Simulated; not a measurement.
The elements of this relaxed trial crystal are hidden behind letters.

```
lattice vectors (Å)
   3.2745    0.0000    0.0000
   1.3417    4.8256    0.0000
   0.0692    1.4749    5.2983
fractional positions
X 0.4836 0.0531 0.8355
X 0.5164 0.9469 0.1645
Z 0.5077 0.4563 0.7047
Z 0.4923 0.5437 0.2953
Z 0.0488 0.9097 0.7059
Z 0.9512 0.0903 0.2941
```

Level of theory: DFT PBE, scalar-relativistic, plane waves, PAW. The final run on the 6-atom cell used 420 eV, a Γ-centred 10×8×6 mesh, 0.10 eV smearing and no spin polarisation.

```
Space group                               : P-1 (No. 2)
Conventional cell                         : a = 3.274 Å, b = 5.009 Å, c = 5.500 Å, α = 74.8°, β = 89.3°, γ = 74.5°
Volume per atom                           : 13.95 Å³
Density                                   : 2.89 g/cm³
Formation energy                          : +0.07 eV/atom
Gap on the 10×8×6 mesh of the 6-atom cell : 0 eV (a metal)
```

Energies are uncorrected and count from the elements' standard states at the same level.

Question: X is a p-block element of period 2 and Z is a p-block element of period 3. Which elements are they?

Answer: X = B, Z = P, so the formula is BP2. Density times volume gives a mean mass of 2.89 × 13.95/1.6605 = 24.3 u per atom, and this set has 24.3 u. B has 1 B at 1.74 Å and 3 P at 1.97–1.99 Å; P on its first site is surrounded by 1 B at 1.98 Å, 1 P at 2.18 Å and 1 P at 2.37 Å; around P on its second site lie 2 B at 1.97–1.99 Å, 1 P at 2.20 Å and 1 P at 2.37 Å. Other sets within the hints have nearly the same mass, so mass alone doesn't settle it; this one was computed.

Symmetry constrained the relaxation, so the result can be a saddle point. Another cell of the same search, in P3m1, lies 177 meV/atom lower, so this cell isn't the stable form at this level.

Timing: 3 of the runs behind this (PBE cell relaxation; inputs of 6 atoms) needed 48 s to 2.8 min of wall time each, on one thread of Intel Xeon at 2.7 GHz. Launch command: `dft run input.yaml --threads 1 --pin off --max-ram 2560MiB --backend cpu --events-out ev --progress --plain --runs-dir out`. The hosts were shared, and the program was a development build.
